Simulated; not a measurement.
Choice of functional: CuO

```
Cu O
1.0
     0.00000    2.26180    2.26180
     2.26180    0.00000    2.26180
     2.26180    2.26180    0.00000
Cu O
1 1
Direct
  0.00000 0.00000 0.00000
  0.25000 0.25000 0.25000
```

Atoms are numbered in the order listed.

The structure comes from a relaxation in the same program, started in the zincblende type, and has space group F-43m. Whether it is a known phase or the ground state wasn't checked.

One fixed cell is solved with several functionals by PAW with the default files, scalar-relativistically. A positive pressure means that the functional wants a larger cell.

The PAW files were made with PBE; their cores are remade for each functional.

The runs use a Γ-centred 16×16×16 k mesh, Fermi–Dirac smearing of 0.05 eV, cutoff 420 eV, no spin polarisation.

Cutoffs: PBE 420 eV, LDA 420 eV, PBEsol 420 eV, r²SCAN 500 eV.

| setting | P (GPa) | lowest level at Γ above −25 eV, from the valence-band top or, without a gap, the Fermi level (eV) |
| --- | --- | --- |
| PBE | ? | -18.94 |
| LDA | -12.90 | -18.63 |
| PBEsol | -6.99 | -18.87 |
| r²SCAN | ? | -20.02 |

Task: What belongs in the row "PBE", column "P (GPa)"?

Result: 0.01.

Task: What belongs in the row "r²SCAN", column "P (GPa)"?

Result: -5.80.

Time and hardware: 4 timed runs behind this (inputs of 2 atoms) took 7.8 to 22 s of wall time each, on one thread of AMD EPYC 7R43 (Zen 3) or Arm Neoverse V2. Launch command: `dft run input.yaml --threads 1 --pin off --max-ram 2048MiB --backend cpu --events-out ev --progress --plain --runs-dir out`. The hosts were shared, and the program was a development build.
